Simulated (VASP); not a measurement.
# BN (F-43m) in VASP: a series of runs

Runs on BN. Level: PBE. Tasks: single point.

Program: VASP 6.6.1. These are calculated values, not measurements. Logs are shortened: lines on timing, memory, paths and dates and some standing lists are left out, and cuts for length are marked.

**The experiment to reproduce.**

A printed reference work, monograph reports, for a bulk crystal of BN at 300 K: band gap 6.4 eV (indirect).

The runs below are set against these values where they give the same quantity.

### Step 1. The cell of the first run

Symmetry: F-43m, No. 216, cubic system. Conventional cell: a = 3.625 Å, b = 3.625 Å, c = 3.625 Å, α = 90.00°, β = 90.00°, γ = 90.00°. B (site symmetry -43m) has 4 N at 1.57 Å within 2.1 Å. N (site symmetry -43m) has 4 B at 1.57 Å within 2.1 Å.

### Step 2. Single point, PBE

Input file INCAR:

```
ALGO = Normal
EDIFF = 1E-6
ENCUT = 600
GGA = PE
GGA_COMPAT = F
ISIF = 2
ISMEAR = 0
LASPH = T
LCHARG = T
LELF = T
LREAL = F
LVHAR = T
LWAVE = F
NBANDS = 11
NELM = 120
PREC = Accurate
SIGMA = 0.02
```

Input file KPOINTS:

```
k-points
0
Gamma
  12 12 12
```

Input file POSCAR:

```
BN
1.0
    0.0000000000      1.8123266331      1.8123266331
    1.8123266331      0.0000000000      1.8123266331
    1.8123266331      1.8123266331      0.0000000000
B N
1 1
Direct
    0.0000000000      0.0000000000      0.0000000000
    0.2500000000      0.2500000000      0.2500000000
```

Potentials or basis: VASP PAW PBE potentials, release 64 (B, N).

On the command line:

```console
cat potpaw_PBE.64/B/POTCAR potpaw_PBE.64/N/POTCAR > POTCAR
mpirun -np 1 vasp_std > vasp.out
```

OUTCAR:

```text
EDIFF = 1E-6
   ENCUT = 600
   GGA = PE
   ISIF = 2
   ISMEAR = 0
   LASPH = T
   LREAL = F
   NELM = 120
   PREC = Accurate

 ion  position               nearest neighbor table
   1  0.000  0.000  0.000-   2 1.57   2 1.57   2 1.57   2 1.57
   2  0.250  0.250  0.250-   1 1.57   1 1.57   1 1.57   1 1.57

  LATTYP: Found a face centered cubic cell.
 ALAT       =     3.6246532662

  Lattice vectors:

 A1 = (   0.0000000000,   1.8123266331,   1.8123266331)
 A2 = (   1.8123266331,   0.0000000000,   1.8123266331)
 A3 = (   1.8123266331,   1.8123266331,   0.0000000000)

Analysis of symmetry for initial positions (statically):
=====================================================================
 Subroutine PRICEL returns:
 Original cell was already a primitive cell.

 Routine SETGRP: Setting up the symmetry group for a
 face centered cubic supercell.

 Subroutine GETGRP returns: Found 24 space group operations
 (whereof 24 operations were pure point group operations)
 out of a pool of 48 trial point group operations.

The static configuration has the point symmetry T_d .

Analysis of symmetry for dynamics (positions and initial velocities):
=====================================================================
 Subroutine PRICEL returns:
 Original cell was already a primitive cell.

 Routine SETGRP: Setting up the symmetry group for a
 face centered cubic supercell.

 Subroutine GETGRP returns: Found 24 space group operations
 (whereof 24 operations were pure point group operations)
 out of a pool of 48 trial point group operations.

The dynamic configuration has the point symmetry T_d .

 Subroutine INISYM returns: Found 24 space group operations
 (whereof 24 operations are pure point group operations),
 and found     1 'primitive' translations

----------------------------------------------------------------------------------------

                                     Primitive cell

  volume of cell :      11.9053

  direct lattice vectors                    reciprocal lattice vectors
     0.000000000  1.812326633  1.812326633    -0.275888458  0.275888458  0.275888458
     1.812326633  0.000000000  1.812326633     0.275888458 -0.275888458  0.275888458
     1.812326633  1.812326633  0.000000000     0.275888458  0.275888458 -0.275888458

  length of vectors
     2.563016904  2.563016904  2.563016904     0.477852826  0.477852826  0.477852826

  position of ions in fractional coordinates (direct lattice)
     0.000000000  0.000000000  0.000000000
     0.250000000  0.250000000  0.250000000

[... 79 lines left out ...]
   NSW    =      0    number of steps for IOM
   IBRION =     -1    ionic relax: 0-MD 1-quasi-New 2-CG
   NFREE  =      0    steps in history (QN), initial steepest desc. (CG)
   ISIF   =      2    stress and relaxation
   ISYM   =      2    0-nonsym 1-usesym 2-fastsym
   POTIM  = 0.5000    time-step for ionic-motion
   TEBEG  =    0.0;   TEEND  =   0.0 temperature during run
   PSTRESS=    0.0 pullay stress
   NELECT =       8.0000    total number of electrons
   NUPDOWN=      -1.0000    fix difference up-down
   EMIN   =  10.00;   EMAX   =-10.00  energy-range for DOS
   EFERMI =   0.00;   METHOD = LEGACY
   ISMEAR =     0;   SIGMA  =   0.02  broadening in eV -4-tet -1-fermi 0-gaus
   EFERMI_NEDOS =   21; number of points for ismear=-14 and -15
   IALGO  =     38    algorithm
   IMIX   =      4    mixing-type and parameters
     AMIX     =   0.40;   BMIX     =  1.00
     AMIX_MAG =   1.60;   BMIX_MAG =  1.00
  volume/ion in A,a.u.               =       5.95        40.17
  Fermi-wavevector in a.u.,A,eV,Ry     =   1.433920  2.709717 27.975313  2.056128
  Thomas-Fermi vector in A             =   2.553386
   LORBIT       =      0    0 simple, 1 ext, 2 COOP (PROOUT), +10 PAW based schemes
   GGA     = PE    functional components
   LHFCALC =     F    Hartree Fock is set to
   AEXX    =    0.0000 exact exchange contribution
   IVDW    =     0    specifies the selected vdW correction
   LEPSILON=     F    determine dielectric tensor
   LRPA    =     F    only Hartree local field effects (RPA)
 non-spin polarized calculation
 Gauss-broadening in eV      SIGMA  =   0.02
  energy-cutoff  :      600.00
  volume of cell :       11.91
 maximum number of plane-waves:       415
   NGX = 11   NGY = 11   NGZ = 11

 number of electron       7.9999999 magnetization

 Free energy of the ion-electron system (eV)
  ---------------------------------------------------
  ext. energy  EPLUGINS =         0.00000000
  ---------------------------------------------------
  free energy    TOTEN  =       -17.45462959 eV

  energy without entropy =      -17.45462959  energy(sigma->0) =      -17.45462959

 E-fermi :   7.4059     XC(G=0): -12.7827

 val. band max:        7.3043166913   @ k =   0.0000   0.0000   0.0000
 cond. band min:      11.7552894096   @ k =   0.5000   0.5000   0.0000
 fundamental gap:      4.4509727183
 Fermi energy:         7.4058770583

 k-point     1 :       0.0000    0.0000    0.0000
  band No.  band energies     occupation
      1     -12.8358      2.00000
      2       7.3043      2.00000
      3       7.3043      2.00000
      4       7.3043      2.00000
      5      16.0860      0.00000
      6      16.0860      0.00000
      7      16.0860      0.00000
      8      17.5245      0.00000
      9      31.9066      0.00000
     10      34.9734      0.00000
     11      34.9734      0.00000
[... 309 lines left out ...]
 k-point    24 :      -0.4167    0.1667    0.0000
  band No.  band energies     occupation
      1      -8.2964      2.00000
      2      -2.6247      2.00000
      3       3.2081      2.00000
      4       4.7579      2.00000
      5      16.5770      0.00000
      6      19.4113      0.00000
      7      19.4872      0.00000
      8      22.8904      0.00000
      9      28.2595      0.00000
     10      32.5558      0.00000
     11      33.8240      0.00000

 [... further k-points ...]
[... 5 lines left out ...]
  --------------------------------------------------------------------------------------
  -------------------------------------------------------------------------------------
  Total       -0.0015195     -0.0015195     -0.0015195      0.0000000     -0.0000000      0.0000000
  in kB       -0.2044958     -0.2044958     -0.2044958      0.0000000     -0.0000000      0.0000000
  external PRESSURE =      -0.2044958 kB  Pullay stress =       0.0000000 kB

 VOLUME and BASIS-vectors are now :
 -----------------------------------------------------------------------------
  energy-cutoff  :      600.00
  volume of cell :       11.91
      direct lattice vectors                 reciprocal lattice vectors
     0.000000000  1.812326633  1.812326633    -0.275888458  0.275888458  0.275888458
     1.812326633  0.000000000  1.812326633     0.275888458 -0.275888458  0.275888458
     1.812326633  1.812326633  0.000000000     0.275888458  0.275888458 -0.275888458

 POSITION                                       TOTAL-FORCE (eV/Angst)
 -----------------------------------------------------------------------------------
      0.00000      0.00000      0.00000         0.000000     -0.000000      0.000000
      0.90616      0.90616      0.90616        -0.000000      0.000000     -0.000000
 -----------------------------------------------------------------------------------
    total drift:                                0.000000      0.000000      0.000000

  FREE ENERGIE OF THE ION-ELECTRON SYSTEM (eV)
  ---------------------------------------------------
  free  energy   TOTEN  =       -17.4546295904 eV

  energy  without entropy=      -17.4546295904  energy(sigma->0) =      -17.45462959
```

OSZICAR:

```text
N       E                     dE             d eps       ncg     rms          rms(c)
DAV:   1     0.135461394713E+02    0.13546E+02   -0.54100E+03  1648   0.811E+02
DAV:   2    -0.177802637017E+02   -0.31326E+02   -0.30178E+02  1914   0.186E+02
DAV:   3    -0.184072190226E+02   -0.62696E+00   -0.62606E+00  1881   0.213E+01
DAV:   4    -0.184080386445E+02   -0.81962E-03   -0.81961E-03  1713   0.860E-01
DAV:   5    -0.184080394296E+02   -0.78510E-06   -0.78511E-06  1860   0.267E-02    0.664E+00
DAV:   6    -0.175376634977E+02    0.87038E+00   -0.29550E+00  1769   0.104E+01    0.321E+00
DAV:   7    -0.174684013912E+02    0.69262E-01   -0.99414E-02  1770   0.265E+00    0.190E+00
DAV:   8    -0.174543579648E+02    0.14043E-01   -0.35574E-02  1766   0.138E+00    0.188E-01
DAV:   9    -0.174545350820E+02   -0.17712E-03   -0.95618E-04  1689   0.264E-01    0.828E-02
DAV:  10    -0.174546242862E+02   -0.89204E-04   -0.12549E-04  1739   0.102E-01    0.152E-02
DAV:  11    -0.174546295181E+02   -0.52319E-05   -0.89068E-06  1797   0.251E-02    0.104E-02
DAV:  12    -0.174546295904E+02   -0.72342E-07   -0.14751E-06  1026   0.900E-03
   1 F= -.17454630E+02 E0= -.17454630E+02  d E =-.123907E-15
```

stdout:

```text
POSCAR found type information on POSCAR B N
 POSCAR found :  2 types and       2 ions
 scaLAPACK will be used
 LDA part: xc-table for (Slater+PW92), standard interpolation
 POSCAR, INCAR and KPOINTS ok, starting setup
 FFT: planning ... GRIDC
 FFT: planning ... GRID_SOFT
 FFT: planning ... GRID
 WAVECAR not read
 entering main loop
```

Wall time 9.5 s (1 thread of Intel Xeon (Emerald Rapids), shared host); peak memory 0.12 GiB.

Results:

```
Free energy            : -17.4546 eV
Pressure               : 0.0 GPa
Band gap on the k mesh : 4.45 eV (least direct gap 8.78 eV)
```

Levels at points of the mesh, in eV from the valence-band top:
```
           k point  band 1  band 2  band 3  band 4  band 5  band 6  band 7  band 8
(0.00, 0.00, 0.00)  -20.14    0.00    0.00    0.00    8.78    8.78    8.78   10.22
(0.50, 0.00, 0.00)  -15.96  -10.62   -1.93   -1.93   10.04   10.66   10.66   15.18
(0.50, 0.50, 0.00)  -14.61   -8.86   -4.86   -4.86    4.45    9.19   17.80   17.80
```

### Step 3. Single point, PBE

Input file INCAR:

```
PREC = Accurate
ENCUT = 600
EDIFF = 1E-6
ISMEAR = 0
SIGMA = 0.01
LREAL = F
LASPH = T
NELM = 120
ALGO = Normal
ISIF = 2
LWAVE = F
LCHARG = F
GGA = PE
NBANDS = 11
GGA_COMPAT = F
```

Input file KPOINTS:

```
regular mesh
0
Gamma
  12 12 12
```

POSCAR is that of step 2.

Potentials or basis: VASP PAW PBE potentials, release 64 (B, N).

On the command line:

```console
cat potpaw_PBE.64/B/POTCAR potpaw_PBE.64/N/POTCAR > POTCAR
mpirun -np 1 vasp_std > vasp.out
```

OUTCAR:

```text
PREC = Accurate
   ENCUT = 600
   EDIFF = 1E-6
   ISMEAR = 0
   LREAL = F
   LASPH = T
   NELM = 120
   ISIF = 2
   GGA = PE

 ion  position               nearest neighbor table
   1  0.000  0.000  0.000-   2 1.57   2 1.57   2 1.57   2 1.57
   2  0.250  0.250  0.250-   1 1.57   1 1.57   1 1.57   1 1.57

  LATTYP: Found a face centered cubic cell.
 ALAT       =     3.6246532662

  Lattice vectors:

 A1 = (   0.0000000000,   1.8123266331,   1.8123266331)
 A2 = (   1.8123266331,   0.0000000000,   1.8123266331)
 A3 = (   1.8123266331,   1.8123266331,   0.0000000000)
[... 511 lines left out ...]
      6      19.4113      0.00000
      7      19.4872      0.00000
      8      22.8904      0.00000
      9      28.2595      0.00000
     10      32.5558      0.00000
     11      33.8240      0.00000

 [... further k-points ...]
[... 5 lines left out ...]
  --------------------------------------------------------------------------------------
  -------------------------------------------------------------------------------------
  Total       -0.0015195     -0.0015195     -0.0015195      0.0000000      0.0000000      0.0000000
  in kB       -0.2044958     -0.2044958     -0.2044958      0.0000000      0.0000000      0.0000000
  external PRESSURE =      -0.2044958 kB  Pullay stress =       0.0000000 kB

 VOLUME and BASIS-vectors are now :
 -----------------------------------------------------------------------------
  energy-cutoff  :      600.00
  volume of cell :       11.91
      direct lattice vectors                 reciprocal lattice vectors
     0.000000000  1.812326633  1.812326633    -0.275888458  0.275888458  0.275888458
     1.812326633  0.000000000  1.812326633     0.275888458 -0.275888458  0.275888458
     1.812326633  1.812326633  0.000000000     0.275888458  0.275888458 -0.275888458

 POSITION                                       TOTAL-FORCE (eV/Angst)
 -----------------------------------------------------------------------------------
      0.00000      0.00000      0.00000         0.000000      0.000000      0.000000
      0.90616      0.90616      0.90616        -0.000000     -0.000000     -0.000000
 -----------------------------------------------------------------------------------
    total drift:                                0.000000      0.000000      0.000000

  FREE ENERGIE OF THE ION-ELECTRON SYSTEM (eV)
  ---------------------------------------------------
  free  energy   TOTEN  =       -17.4546295904 eV

  energy  without entropy=      -17.4546295904  energy(sigma->0) =      -17.45462959
```

stdout:

```text
POSCAR found type information on POSCAR B N
 POSCAR found :  2 types and       2 ions
 scaLAPACK will be used
 LDA part: xc-table for (Slater+PW92), standard interpolation
 POSCAR, INCAR and KPOINTS ok, starting setup
 FFT: planning ... GRIDC
 FFT: planning ... GRID_SOFT
 FFT: planning ... GRID
 WAVECAR not read
 entering main loop
```

It took 6.4 s on 1 thread of Intel Xeon 8481C, shared host; peak memory 0.12 GiB.

What came out:

```
Free energy            : -17.4546 eV
Pressure               : 0.0 GPa
Band gap on the k mesh : 4.45 eV (least direct gap 8.78 eV)
```

Levels at points of the mesh, in eV from the valence-band top:
```tsv
k point	band 1	band 2	band 3	band 4	band 5	band 6	band 7	band 8
(0.00, 0.00, 0.00)	-20.14	0.00	0.00	0.00	8.78	8.78	8.78	10.22
(0.50, 0.00, 0.00)	-15.96	-10.62	-1.93	-1.93	10.04	10.66	10.66	15.18
(0.50, 0.50, 0.00)	-14.61	-8.86	-4.86	-4.86	4.45	9.19	17.80	17.80
```

A k mesh can miss the band edges.

### Step 4. Comparison with measurements

Step 2. A measured gap of BN is 6.4 eV (indirect; 300 K; a printed reference work, monograph); the calculated 4.45 eV misses it by -1.95 eV. The value is that of PBE on a finite k mesh, which can miss the band edges, without temperature or zero-point motion. Semilocal functionals fall short of measured gaps as a rule.
